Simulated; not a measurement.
Y started on an In site and Y started on an In site, 10.18 Å apart on the ideal sites in zincblende InP, 64 atoms, charge 0

Method: DFT, PBEsol, PAW, plane waves.

Command:

```sh
dft run in.yaml --threads 8 --pin off --max-ram 118750MiB --runs-dir r --events-out ev --progress --plain --backend cuda --devices 0, --max-vram 170GiB
```

The input less its lattice and atoms:

```yaml
crystal:
  symmetry: { detect: false }
kpoints:
  mp_grid: { grid: [1, 1, 1], shift: [0.25, 0.25, 0.25] }
hamiltonian:
  xc: pbesol
scf:
  occupations: { method: fermi_dirac, width: 0.01 }
relax:
  f_tol: 0.03
  max_steps: 80
  escape_saddle: false
  adjacent_minimum: "off"
output:
  forces: true
  eigenvalues: true
  populations: true
```

Start:

```
Y In P
1.0
    11.75602    0.00000    0.00000
     0.00000   11.75602    0.00000
     0.00000    0.00000   11.75602
Y In P
2 30 32
Direct
  0.99886 0.99852 0.00059
  0.49892 0.49742 0.50183
  0.00381 0.00101 0.49970
  0.00005 0.50101 0.99878
  0.99964 0.49936 0.50139
  0.49632 0.99971 0.99793
  0.49997 0.99925 0.49993
  0.50031 0.50299 0.99927
  0.24747 0.24940 0.00152
  0.24933 0.25046 0.49742
  0.25129 0.75035 0.00043
  0.24937 0.75376 0.49921
  0.75196 0.25079 0.00084
  0.75108 0.25394 0.50059
  0.75075 0.75347 0.00046
  0.74733 0.74973 0.50018
  0.25139 0.99938 0.25091
  0.25244 0.99923 0.74998
  0.24978 0.50072 0.25190
  0.25016 0.50085 0.74959
  0.74973 0.99937 0.24962
  0.75148 0.99992 0.74973
  0.75181 0.49749 0.25374
  0.74889 0.49950 0.75061
  0.99892 0.25210 0.24816
  0.00030 0.24999 0.74926
  0.99843 0.75204 0.24950
  0.00162 0.74860 0.75016
  0.50017 0.25291 0.25008
  0.50171 0.25009 0.75189
  0.49806 0.75082 0.25124
  0.49913 0.74919 0.75170
  0.12567 0.12530 0.12037
  0.12632 0.12868 0.62523
  0.12503 0.62402 0.12648
  0.12375 0.62330 0.62511
  0.62555 0.12568 0.12540
  0.62702 0.12120 0.62380
  0.62409 0.62184 0.12397
  0.62749 0.62558 0.62290
  0.37490 0.37457 0.12669
  0.37567 0.37504 0.62352
  0.37671 0.87631 0.12380
  0.37702 0.87578 0.62483
  0.87211 0.37392 0.12695
  0.87660 0.37651 0.62652
  0.87336 0.87422 0.12527
  0.87413 0.87598 0.62554
  0.37769 0.12333 0.37352
  0.37594 0.12259 0.87412
  0.37740 0.62688 0.37275
  0.37924 0.62475 0.87678
  0.87535 0.12628 0.37440
  0.87771 0.12671 0.87533
  0.87355 0.62505 0.37829
  0.87561 0.62438 0.87464
  0.12080 0.36956 0.37973
  0.12539 0.37479 0.87656
  0.12690 0.87423 0.37913
  0.12551 0.87348 0.87346
  0.62495 0.37300 0.37477
  0.62461 0.37468 0.87617
  0.62341 0.87582 0.37244
  0.62425 0.87370 0.87562
```

Steps:

| step | energy less the first (eV) | largest force component (eV/Å) |
| --- | --- | --- |
| start | 0.000 | 1.307 |
| 1 | -0.872 | 0.286 |
| 2 | -0.927 | 0.286 |
| 3 | -0.971 | 0.026 |

A structure on the way, about -0.93 eV from the start:

```
Y In P
1.0
    11.75602    0.00000    0.00000
     0.00000   11.75602    0.00000
     0.00000    0.00000   11.75602
Y In P
2 30 32
Direct
  0.98970 0.99463 0.99211
  0.49322 0.48751 0.48718
  0.00014 0.99950 0.50168
  0.00011 0.50137 0.99962
  0.00123 0.49985 0.50015
  0.50070 0.99941 0.99949
  0.49967 0.00045 0.50007
  0.49960 0.49979 0.00103
  0.25085 0.25073 0.00298
  0.24951 0.24931 0.50257
  0.25354 0.74840 0.00140
  0.24764 0.75442 0.50187
  0.74791 0.25409 0.00076
  0.75501 0.24699 0.50129
  0.74901 0.74904 0.00178
  0.74979 0.74972 0.50332
  0.25117 0.00255 0.25144
  0.25315 0.00065 0.74919
  0.24926 0.50193 0.24953
  0.24798 0.50148 0.75453
  0.74853 0.99989 0.25370
  0.74832 0.00138 0.74862
  0.75526 0.50127 0.24740
  0.74990 0.50291 0.74995
  0.00365 0.25017 0.25056
  0.00159 0.25445 0.74800
  0.00143 0.74786 0.25444
  0.00175 0.74922 0.74947
  0.50226 0.24798 0.24826
  0.50050 0.24855 0.75332
  0.50087 0.75308 0.24853
  0.50252 0.75026 0.75037
  0.12533 0.12383 0.12445
  0.12430 0.12440 0.62618
  0.12437 0.62573 0.12451
  0.12559 0.62427 0.62481
  0.62643 0.12315 0.12366
  0.62391 0.12567 0.62389
  0.62431 0.62383 0.12580
  0.62221 0.62280 0.62320
  0.37586 0.37548 0.12694
  0.36945 0.37117 0.63457
  0.37542 0.87703 0.12503
  0.37686 0.87544 0.62534
  0.87807 0.37459 0.12416
  0.87524 0.37733 0.62447
  0.87018 0.86859 0.13445
  0.87502 0.87511 0.62656
  0.37611 0.12658 0.37595
  0.37510 0.12479 0.87720
  0.36916 0.63465 0.37076
  0.37716 0.62509 0.87561
  0.87794 0.12380 0.37482
  0.86817 0.13571 0.86754
  0.87518 0.62452 0.37780
  0.87510 0.62628 0.87519
  0.12657 0.37522 0.37609
  0.12476 0.37522 0.87760
  0.12465 0.87738 0.37549
  0.13310 0.87005 0.87112
  0.63794 0.36685 0.36676
  0.62425 0.37742 0.87491
  0.62450 0.87467 0.37740
  0.62621 0.87508 0.87540
```

End:

```
Y In P
1.0
    11.75602    0.00000    0.00000
     0.00000   11.75602    0.00000
     0.00000    0.00000   11.75602
Y In P
2 30 32
Direct
  0.99582 0.99603 0.99606
  0.49581 0.49517 0.49542
  0.99974 0.99942 0.50048
  0.99964 0.50050 0.99937
  0.00059 0.49954 0.49975
  0.50055 0.99938 0.99935
  0.49956 0.00049 0.49972
  0.49956 0.49967 0.00064
  0.25158 0.25146 0.00236
  0.24794 0.24779 0.50224
  0.25313 0.74848 0.00077
  0.24835 0.75336 0.50067
  0.74840 0.25327 0.00054
  0.75380 0.24797 0.50063
  0.74778 0.74778 0.00214
  0.75112 0.75113 0.50225
  0.25167 0.00202 0.25156
  0.25335 0.00041 0.74860
  0.24778 0.50203 0.24818
  0.24850 0.50050 0.75349
  0.74827 0.00024 0.25361
  0.74789 0.00169 0.74784
  0.75377 0.50046 0.24839
  0.75114 0.50184 0.75133
  0.00220 0.25124 0.25118
  0.00073 0.25325 0.74834
  0.00056 0.74819 0.25336
  0.00196 0.74769 0.74790
  0.50247 0.24752 0.24750
  0.50080 0.24803 0.75348
  0.50059 0.75323 0.24822
  0.50201 0.75083 0.75112
  0.12765 0.12716 0.12729
  0.12331 0.12303 0.62630
  0.12326 0.62605 0.12334
  0.12636 0.62320 0.62345
  0.62650 0.12277 0.12302
  0.62341 0.12605 0.62328
  0.62339 0.62304 0.12638
  0.62693 0.62660 0.62685
  0.37594 0.37578 0.12700
  0.36925 0.36889 0.63358
  0.37512 0.87694 0.12448
  0.37692 0.87496 0.62465
  0.87718 0.37491 0.12434
  0.87514 0.37685 0.62455
  0.86903 0.86885 0.13327
  0.87575 0.87557 0.62655
  0.37594 0.12679 0.37582
  0.37505 0.12443 0.87708
  0.36913 0.63343 0.36905
  0.37684 0.62460 0.87526
  0.87720 0.12421 0.37493
  0.86902 0.13313 0.86890
  0.87515 0.62447 0.37709
  0.87556 0.62645 0.87567
  0.12661 0.37553 0.37589
  0.12469 0.37491 0.87700
  0.12470 0.87677 0.37497
  0.13301 0.86898 0.86910
  0.63377 0.36856 0.36884
  0.62438 0.37687 0.87519
  0.62435 0.87486 0.37712
  0.62657 0.87531 0.87553
```

Self-consistency was reached.

Time: 4.4 s of wall time on one NVIDIA GB200 with 8 processor threads, on a host shared with other runs; peak host memory 2 GiB.

How much energy did the relaxation gain, and which atom moved most?

0.97 eV in 3 steps, from a start with small random displacements; atom 42 (P) moved 0.16 Å, the median atom 0.05 Å (drift of the whole cell removed).

The one k point has no symmetry partners, which can distort the end along one axis.
